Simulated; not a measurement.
**AlPb$_{4}$Cl$_{2}$O$_{2}$F$_{2}$, single point**

The cell (11 atoms) is AlPb$_{4}$Cl$_{2}$O$_{2}$F$_{2}$ as a small cell with a point defect and displaced atoms (not relaxed).

All numbers below come from DFT, PBE, PAW, plane waves, scalar-relativistic.

The input:

```yaml
crystal:
  lattice:
    - [-5.792666, -0.126117, 0.070264]
    - [-0.126117, -5.741769, 0.007096]
    - [-0.013961, 2.863106, 6.509255]
  atoms:
    - { symbol: Pb, position: [0.780599, 0.905835, 0.294911] }
    - { symbol: Pb, position: [0.232921, 0.400498, 0.289401] }
    - { symbol: Pb, position: [0.772676, 0.601491, 0.702837] }
    - { symbol: Pb, position: [0.212181, 0.093651, 0.707331] }
    - { symbol: O, position: [0.009872, 0.238633, 0.497364] }
    - { symbol: O, position: [0.002277, 0.760482, 0.504582] }
    - { symbol: F, position: [0.5127, 0.25559, 0.49867] }
    - { symbol: F, position: [0.511764, 0.752981, 0.494824] }
    - { symbol: Cl, position: [0.761102, 0.263029, 0.00961] }
    - { symbol: Cl, position: [0.223473, 0.7558, 0.994226] }
    - { symbol: Al, position: [0.515891, 0.454553, 0.931829] }
hamiltonian:
  xc: pbe
  pseudopotentials: { kind: paw }
basis:
  ecutwfc: 420
kpoints:
  mp_grid: { grid: [3, 4, 3] }
scf:
  occupations: { method: fermi_dirac, width: 0.05 }
  lower_state_search: "off"
output:
  forces: true
  stress: true
```

The run was started with:
```sh
dft run input.yaml --threads 2 --pin off --max-ram 5120MiB --backend cpu --events-out ev --progress --plain --runs-dir out
```

What the program printed (shortened):

```
Pseudopotentials: kind: paw
Pseudopotential: Pb, paw, valence charge 14, recommended cutoff 420 eV (normal), Pb.paw
Pseudopotential: O, paw, valence charge 6, recommended cutoff 420 eV (normal), O.paw
Pseudopotential: F, paw, valence charge 7, recommended cutoff 420 eV (normal), F.paw
Pseudopotential: Cl, paw, valence charge 7, recommended cutoff 420 eV (normal), Cl.paw
Pseudopotential: Al, paw, valence charge 3, recommended cutoff 420 eV (normal), Al.paw
Functional definition: PBE
Crystal: 11 atoms, lattice volume = 216.482 Å³
Basis set: ecut = 420 eV, 4219 PW (Γ), exchange–correlation on 80×80×96 points (8 copies of the dense FFT grid, shifted against one another)
Bands: 61, of which v1, the nominal top of the filled ones, is band 50 counted from 1 (49 counted from 0)
Symmetry: 1 space group operations
Space group: P1 (ITA 1), of the structure as read, at distance tolerance 6.0e-5 Å
k-points: 19 of 36 (time reversal used)
Non-local potential: Pb, projectors of the file, l = 0: 2, l = 1: 2, l = 2: 2, l = 3: 2
Non-local potential: O, projectors of the file, l = 0: 2, l = 1: 2, l = 2: 1
Non-local potential: F, projectors of the file, l = 0: 2, l = 1: 2, l = 2: 1
Non-local potential: Cl, projectors of the file, l = 0: 2, l = 1: 2, l = 2: 2
Non-local potential: Al, projectors of the file, l = 0: 2, l = 1: 2, l = 2: 1
Initial density: superposition of atomic densities (neutral atoms: chi_scale 0, normalization atom), corrected by the library's trained network
Initial wavefunctions: pseudopotential atomic-orbital guess
Functional: x = pbe(κ = 0.804, μ = 0.2195149727645171), c = pbe(β = 0.06672455060314922)
SCF iter   1: F=—  HF=-53074.052840 eV  |F-HF|=—  |Δ(HF+E_count)|=         —  Δρ=4.83e-3  dr2=7.35e-2  ethr=1.77e-3  ⟨swp⟩=8.5  Hψ=5530  notcnv=0  defer=9
preconditioner: auto → LDOS  [metal: Δε(μ)=0.142 eV  Ē_g=14.795 eV  σ=0.050 eV  W_gap=0.47  n_scr=46 (ndim 8)  ℏωp=25.1 eV  f_vac=0.021  D(μ)=2.17/eV (n_scr^D=8)  β→1.0]
SCF iter   2: F=—  HF=-53074.051123 eV  |F-HF|=—  |Δ(HF+E_count)|=   1.72e-3  Δρ=4.66e-3  dr2=4.79e-2  ethr=7.43e-5  ⟨swp⟩=2.7  Hψ=2509  notcnv=0  defer=29
SCF iter   3: F=—  HF=-53074.040424 eV  |F-HF|=—  |Δ(HF+E_count)|=   1.07e-2  Δρ=1.13e-3  dr2=2.87e-3  ethr=4.84e-5  ⟨swp⟩=2.0  Hψ=2260  notcnv=0  defer=29
SCF iter   4: F=—  HF=-53074.040036 eV  |F-HF|=—  |Δ(HF+E_count)|=   3.89e-4  Δρ=3.09e-4  dr2=2.56e-4  ethr=2.90e-6  ⟨swp⟩=2.0  Hψ=2072  notcnv=0  defer=29
SCF iter   5: F=—  HF=-53074.040027 eV  |F-HF|=—  |Δ(HF+E_count)|=   8.23e-6  Δρ=1.12e-4  dr2=2.41e-5  ethr=2.58e-7  ⟨swp⟩=2.0  Hψ=1639  notcnv=0  defer=29
SCF iter   6: F=—  HF=-53074.039954 eV  |F-HF|=—  |Δ(HF+E_count)|=   7.37e-5  Δρ=3.32e-5  dr2=2.85e-6  ethr=2.43e-8  ⟨swp⟩=2.0  Hψ=2074  notcnv=0  defer=29
SCF iter   7: F=—  HF=-53074.039953 eV  |F-HF|=—  |Δ(HF+E_count)|=   1.73e-7  Δρ=8.78e-6  dr2=1.58e-7  ethr=2.88e-9  ⟨swp⟩=2.7  Hψ=2333  notcnv=0  defer=29
SCF iter   8: F=-53074.039954 eV  HF=-53074.039954 eV  |F-HF|=7.79e-10  |Δ(HF+E_count)|=   4.76e-8  Δρ=3.46e-6  dr2=1.84e-8  ethr=1.01e-10  ⟨swp⟩=4.9  Hψ=3619  notcnv=0
SCF 1 converged in 8 iterations: F = -53074.039954 eV  dr2 = 1.84e-8
  greatest PAW one-centre occupation: 0.982 electrons in one spin orbital (limit 2), on the Pb atom at site 0 (counted from 0), in its partial waves of l = 2
SCF converged after 8 iterations
Free energy (F): -53074.039954 eV
Harris-Foulkes:  -53074.039954 eV  (|F-HF|=7.79e-10)
Internal energy: -53074.020623 eV  (E = F + TS)
E sigma→0 (E₀):  -53074.030288 eV
Entropy (-TS):   -0.019330 eV (-1.757 meV/atom)
Fermi energy:    9.711452 eV
--- Per-component energies (eV) ---
  E_band       = -284.151728
  E_kinetic    = 2268.170449
  E_local      = -7387.648125  (includes V_loc(G=0)·N_el)
  E_nonlocal   = 1714.577755
  E_hartree    = 2926.891284
  E_xc         = -1447.840270
  E_vxc        = -1199.913451  (∫ρ·V_xc dr)
  E_paw        = -44121.766501  (= ΣΔE_a)
  E_vpaw       = -1533.130432  (= ΣTr[D̂ρ^β])
  E_aug_tail   = 0.009194  (compensation charges beyond the density's cutoff)
  E_ewald      = -7026.414409
  E_smearing   = -0.019330  (= −TS)
  E_closure    = -0.000000  (closes the sum)
  Σ components = -53074.039954   (vs F -53074.039954, Δ=0.00e0)
--- Forces (eV/Å), atoms counted from 1 ---
  atom   1  Pb    -0.29063078    -0.05794618     0.44487439
  atom   2  Pb     0.39186037     0.22645304     0.83132519
  atom   3  Pb    -1.30695596    -1.10719622    -1.07410687
  atom   4  Pb     0.40361546     0.41211373    -0.46365965
  atom   5  O      0.15610593    -0.53782260     0.14816544
  atom   6  O     -0.07963757     0.41540840    -1.02467708
  atom   7  F      0.18223551    -0.09430621    -0.57119651
  atom   8  F      0.26486126     0.05384548     0.03687124
  atom   9  Cl    -3.61619367     3.36517280     1.43461652
  atom  10  Cl     0.94365311    -0.91246681     0.35793268
  atom  11  Al     2.95107703    -1.76325148    -0.12013017
  max |Σ_I F_I| component: 1.52e-5 eV/Å
--- Stress (GPa, compression-positive) ---
       11.254898      -2.549262      -0.546383
       -2.549264      11.266028       1.870611
       -0.546384       1.870612       5.530253
  P = ⅓ Tr σ = 9.3504 GPa (93.504 kbar)
```

The run took 24 s on 2 threads of Intel(R) Xeon(R) Processor @ 2.50GHz (Skylake/Cascade Lake), with other jobs on the host, peak memory 0.59 GiB.
